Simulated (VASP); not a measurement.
# LaP in VASP: one cell, several levels of theory

What does VASP give for LaP built on the rocksalt prototype, under -3.1 % shear in the xy plane, the cell held fixed? Runs: PBE, r2SCAN. The results are then set beside those of the unnamed code for the same cell.

The runs shown are made with VASP 6.6.1. PAW datasets, plane waves. Computed at 0 K without zero-point motion; spin polarisation is off.

## (1) Starting point

The cell comes from an earlier relaxation with r2SCAN in another program, then strained, with the atoms relaxed again.

The symmetry is Immm (No. 71, orthorhombic); conventional cell a = 4.229 Å, b = 4.362 Å, c = 6.075 Å, 28.02 Å³ an atom. La has 6 P at 3.04 Å; P has 6 La at 3.04 Å.

Coordinates:

```cif
data_structure
_symmetry_space_group_name_H-M 'P 1'
_symmetry_Int_Tables_number 1
_cell_length_a 4.2959
_cell_length_b 4.2959
_cell_length_c 4.2288
_cell_angle_alpha 60.515
_cell_angle_beta 60.515
_cell_angle_gamma 61.027
_cell_volume 56.03
loop_
_atom_site_label
_atom_site_type_symbol
_atom_site_fract_x
_atom_site_fract_y
_atom_site_fract_z
_atom_site_occupancy
La1 La 0.00000 0.00000 0.00000 1
P1 P 0.50000 0.50000 0.50000 1
```

## (2) PBE at this geometry

Input file INCAR:

```
ENCUT = 520.000000
SIGMA = 0.020000
EDIFF = 1.00e-07
GGA = PE
PREC = Accurate
IBRION = -1
ISIF = 2
ISMEAR = -1
NBANDS = 15
NELM = 120
NSW = 0
LASPH = .TRUE.
LCHARG = .TRUE.
LELF = .TRUE.
LWAVE = .FALSE.
LREAL = .FALSE.
```

Input file KPOINTS:

```
KPOINTS created by Atomic Simulation Environment
0
Gamma
8 8 8
0 0 0
```

Input file KPOINTS_OPT:

```
special points
6
Reciprocal
0.0000000000 0.0000000000 0.0000000000 1
0.5000000000 0.0000000000 0.5000000000 1
0.6250000000 0.2500000000 0.6250000000 1
0.3750000000 0.3750000000 0.7500000000 1
0.5000000000 0.5000000000 0.5000000000 1
0.5000000000 0.2500000000 0.7500000000 1
```

Input file POSCAR:

```
La P
 1.0000000000000000
    -0.0472322561750001    3.0374441269250001    3.0374441269246111
     3.0374441269250001   -0.0472322561750001    3.0374441269246111
     2.9902118708000001    2.9902118708000001    0.0000000000492222
 La  P
   1   1
Cartesian
  0.0000000000000000  0.0000000000000000  0.0000000000000000
  2.9902118707749996  2.9902118707749996  3.0374441269492212
```

Potentials: the recommended PBE PAW datasets, 16 valence electrons in the neutral cell.

The run is started by

```
$ mpirun -np 1 vasp_std
```

Standard output, without the iteration lines:

```text
POSCAR found type information on POSCAR LaP
 POSCAR found :  2 types and       2 ions
 LDA part: xc-table for (Slater+PW92), standard interpolation
 POSCAR, INCAR and KPOINTS ok, starting setup
 FFT: planning ... GRIDC
 FFT: planning ... GRID_SOFT
 FFT: planning ... GRID
 WAVECAR not read
 entering main loop
 Start KPOINTS_OPT (optional k-point list driver)
k-point batch [1-6\6]
```

OSZICAR:

```text
N       E                     dE             d eps       ncg     rms          rms(c)
DAV:   1     0.129337310570E+03    0.12934E+03   -0.56922E+03  2866   0.136E+03
DAV:   2     0.845118204524E+00   -0.12849E+03   -0.11564E+03  3515   0.200E+02
DAV:   3    -0.130692455619E+02   -0.13914E+02   -0.13329E+02  4109   0.101E+02
DAV:   4    -0.137491406855E+02   -0.67990E+00   -0.67775E+00  5195   0.181E+01
DAV:   5    -0.137714001831E+02   -0.22259E-01   -0.22255E-01  3800   0.289E+00    0.412E+00
DAV:   6    -0.134265878052E+02    0.34481E+00   -0.14787E+00  4897   0.540E+00    0.284E+00
DAV:   7    -0.134315488007E+02   -0.49610E-02   -0.10112E-01  4571   0.208E+00    0.140E+00
DAV:   8    -0.134419275447E+02   -0.10379E-01   -0.32628E-02  4467   0.183E+00    0.270E-01
DAV:   9    -0.134421997127E+02   -0.27217E-03   -0.41117E-03  5302   0.791E-01    0.196E-01
DAV:  10    -0.134421893504E+02    0.10362E-04   -0.18412E-04  4832   0.132E-01    0.629E-02
DAV:  11    -0.134421771741E+02    0.12176E-04   -0.20083E-04  5147   0.105E-01    0.242E-02
DAV:  12    -0.134421742559E+02    0.29182E-05   -0.15362E-05  4825   0.216E-02    0.587E-03
DAV:  13    -0.134421739609E+02    0.29500E-06   -0.25104E-06  5388   0.120E-02    0.172E-03
DAV:  14    -0.134421737990E+02    0.16182E-06   -0.13129E-07  2425   0.241E-03    0.659E-04
DAV:  15    -0.134421737784E+02    0.20606E-07   -0.23800E-08  1684   0.182E-03
   1 F= -.13442174E+02 E0= -.13442083E+02  d E =-.182129E-03
       N       E                     dE             ncg
DAV:   1     0.257384466950E+04   -0.21259E+04      180
DAV:   2     0.183054760295E+04   -0.74330E+03      228
DAV:   3     0.175401491871E+04   -0.76533E+02      249
DAV:   4     0.175056781607E+04   -0.34471E+01      332
DAV:   5     0.175048833991E+04   -0.79476E-01      230
DAV:   6     0.175048196289E+04   -0.63770E-02      332
DAV:   7     0.175048183741E+04   -0.12548E-03      236
DAV:   8     0.175048182120E+04   -0.16213E-04      346
DAV:   9     0.175048182087E+04   -0.33095E-06      236
DAV:  10     0.175048182085E+04   -0.20551E-07      197
```

The lines after F= are the extra pass for the points of KPOINTS_OPT, at fixed density; their E is not a total energy.

OUTCAR, selected sections:

```text
k-points           NKPTS =     95   k-points in BZ     NKDIM =     95   number of bands    NBANDS=     15

   NELECT =      16.0000    total number of electrons

   dimension x,y,z NGX =    32 NGY =   32 NGZ =   32
   dimension x,y,z NGXF=    64 NGYF=   64 NGZF=   64

  energy-cutoff  :      520.00
  volume of cell :       56.03
      direct lattice vectors                 reciprocal lattice vectors
    -0.047232256  3.037444127  3.037444127    -0.162091558  0.162091558  0.164612081
     3.037444127 -0.047232256  3.037444127     0.162091558 -0.162091558  0.164612081
     2.990211871  2.990211871  0.000000000     0.167212232  0.167212232 -0.164612081

 k-points in reciprocal lattice and weights: KPOINTS created by Atomic Simulation Env
   0.00000000  0.00000000  0.00000000       0.002
   0.12500000  0.00000000 -0.00000000       0.008
   0.25000000  0.00000000 -0.00000000       0.008
   0.37500000  0.00000000 -0.00000000       0.008
   0.50000000  0.00000000 -0.00000000       0.004
   0.12500000  0.12500000  0.00000000       0.004
   0.25000000  0.12500000  0.00000000       0.008
   0.37500000  0.12500000  0.00000000       0.008
[... 87 more k-points ...]

 E-fermi :   6.2708

 k-point     1 :       0.0000    0.0000    0.0000
  band No.  band energies     occupation
      1     -25.6145      2.00000
      2      -9.1441      2.00000
      3      -9.1362      2.00000
      4      -9.1265      2.00000
      5      -2.8667      2.00000
      6       6.2850      0.65958
      7       6.3367      0.07149
      8       6.3997      0.00318
      9       7.9121      0.00000
     10       8.0296      0.00000
     11       8.1857      0.00000
     12       8.8359      0.00000
     13       8.8682      0.00000
     14       8.8691      0.00000
     15       9.3563      0.00000

 k-point     2 :       0.1250    0.0000   -0.0000
  band No.  band energies     occupation
      1     -25.6086      2.00000
      2      -9.2409      2.00000
      3      -9.1443      2.00000
      4      -9.1337      2.00000
      5      -2.6751      2.00000
      6       5.6367      2.00000
      7       5.9093      2.00000
      8       6.0091      2.00000
      9       7.9987      0.00000
     10       8.2037      0.00000
     11       8.3683      0.00000
     12       9.0000      0.00000
     13       9.0482      0.00000
     14       9.0588      0.00000
     15       9.3633      0.00000

 k-point     3 :       0.2500    0.0000   -0.0000
  band No.  band energies     occupation
      1     -25.5944      2.00000
      2      -9.4651      2.00000
      3      -9.1574      2.00000
      4      -9.1510      2.00000
      5      -2.2052      2.00000
      6       4.5120      2.00000
      7       5.2505      2.00000
      8       5.3745      2.00000
      9       8.1612      0.00000
     10       8.6116      0.00000
     11       8.7251      0.00000
     12       9.1680      0.00000
     13       9.1722      0.00000
     14       9.2028      0.00000
     15       9.3672      0.00000

 k-point     4 :       0.3750    0.0000   -0.0000
  band No.  band energies     occupation
      1     -25.5802      2.00000
      2      -9.6709      2.00000
      3      -9.1702      2.00000
      4      -9.1681      2.00000
      5      -1.7063      2.00000
      6       3.6110      2.00000
      7       4.7830      2.00000
      8       4.9216      2.00000
      9       8.4858      0.00000
     10       8.8911      0.00000
     11       8.9307      0.00000
     12       9.2050      0.00000
     13       9.2129      0.00000
     14       9.2808      0.00000
     15       9.3711      0.00000

 k-point     5 :       0.5000    0.0000   -0.0000
  band No.  band energies     occupation
      1     -25.5742      2.00000
      2      -9.7516      2.00000
      3      -9.1755      2.00000
      4      -9.1751      2.00000
      5      -1.4826      2.00000
      6       3.2580      2.00000
      7       4.6192      2.00000
      8       4.7628      2.00000
      9       8.6833      0.00000
     10       8.9589      0.00000
     11       8.9782      0.00000
     12       9.2142      0.00000
     13       9.2229      0.00000
     14       9.3004      0.00000
     15       9.3727      0.00000

[... the tables of k-points 6 to 95 left out ...]

  Total       -0.3039926     -0.3039926     -0.3159014      0.3711276      0.0000000      0.0000000
  in kB       -8.6920791     -8.6920791     -9.0325908     10.6116749      0.0000000      0.0000000
  external PRESSURE =      -8.8055830 kB  Pullay stress =       0.0000000 kB

 POSITION                                       TOTAL-FORCE (eV/Angst)
 -----------------------------------------------------------------------------------
      0.00000      0.00000      0.00000        -0.000000      0.000000     -0.000000
      2.99021      2.99021      3.03744         0.000000     -0.000000      0.000000
 -----------------------------------------------------------------------------------
    total drift:                                0.000000     -0.000000     -0.000000

  FREE ENERGIE OF THE ION-ELECTRON SYSTEM (eV)
  ---------------------------------------------------
  free  energy   TOTEN  =       -13.4421737784 eV

  energy  without entropy=      -13.4419916491  energy(sigma->0) =      -13.44208271
```

Hardware: 1 MPI rank of Intel Xeon 6975P-C, shared host.

The levels at the points of KPOINTS_OPT are read from vasprun.xml.

Band energies at the special points (eV, zero at the top of v, the last band that the electrons fill by count):

| point | v−1 | v | c | c+1 |
| --- | --- | --- | --- | --- |
| Γ | -0.06 | 0.00 | 1.51 | 1.63 |
| X | -0.29 | -0.29 | -0.18 | 2.69 |
| U | -1.17 | -1.05 | 1.24 | 2.61 |
| K | -1.17 | -1.16 | 1.30 | 2.61 |
| L | -1.89 | -1.76 | 2.31 | 2.55 |
| W | -1.15 | -1.15 | 2.05 | 2.05 |

PBE: no gap; the band counted as the lowest empty one dips 0.18 eV below the top of the last filled one. The pressure is -0.88 GPa; the forces vanish within 0.01 eV/Å.

Axes a, b and c in the maps are those of this run's conventional cell (a, b, c = 4.229, 4.362, 6.075 Å).

Density in a lattice plane of the grid's cell (edges 4.23 and 6.07 Å, at 0.000 of the third edge), which holds La and P.

Ten even steps from ' ' (-0.40 e/Å³) to '@' (1.69 e/Å³):
```
++%%@@##==::::::::::::::==##@@##
@@@@%%++--::::::::::::::--++%%@@
##**++--::::::::::::::::::--++**
------::::::::::::::::::::::----
--::::::::::::::::::::::::::::::
------::::::::::::::::::::::----
====----::::::::::::::::::----==
++++====--::::::::::::::--====++
::--++==--::::::::::::::--==++--
  ::==++--::::::::::::::--++==::
::--++==--::::::::::::::--==++--
++++====--::::::::::::::--====++
====----::::::::::::::::::----==
------::::::::::::::::::::::----
--::::::::::::::::::::::::::::::
------::::::::::::::::::::::----
##**++--::::::::::::::::::--++**
@@@@%%++--::::::::::::::--++%%@@
++##@@##==::::::::::::::==##@@%%
  ==@@%%++::::::::::::::++%%@@==
```
Columns run along the first of these edges and rows up along the second, over one cell in 16 and 20 even steps from the bottom left corner. Atoms in the plane (fractional): La at (0.00, 0.00), P at (1.00, 0.50).

ELF in the same plane.

Ten even steps from ' ' (0.04) to '@' (0.86):
```
**##@@@@##::          ::##@@@@##
@@@@@@%%==              ==%%@@@@
@@@@%%++..              ..++%%@@
====::..                  ..::==
::::::......          ......::::
######**++--::      ::--++**####
@@@@@@@@%%**--..  ..--**%%@@@@@@
%%%%@@@@@@##==..  ..==##@@@@@@%%
==++%%@@@@%%++::  ::++%%@@@@%%++
  --##@@@@%%++::  ::++%%@@@@##--
==++%%@@@@%%++::  ::++%%@@@@%%++
%%%%@@@@@@##==..  ..==##@@@@@@%%
@@@@@@@@%%**--..  ..--**%%@@@@@@
######**++--::      ::--++**####
::::::......          ......::::
====::..                  ..::==
@@@@%%++..              ..++%%@@
@@@@@@%%==              ==%%@@@@
**##@@@@##::          ::##@@@@##
::++@@@@##::          ::##@@@@++
```
Columns run along the first of these edges and rows up along the second, over one cell in 16 and 20 even steps from the bottom left corner. Atoms in the plane (fractional): La at (0.00, 0.00), P at (1.00, 0.50).

Both are smooth fields of the valence electrons: close to the nuclei they are not physical.

The highest ELF values outside the cores: 0.84 in the shell around P, 1.0 Å from P.

(Continued in part 2 of 2.)

Wall time of the runs with 2 atoms in the input: PBE single point, 31 s; r2SCAN single point, 2.6 min. They ran on one MPI rank of Intel Xeon 6975P-C. This isn't a like-for-like benchmark. The machines were shared, so the times are rough.
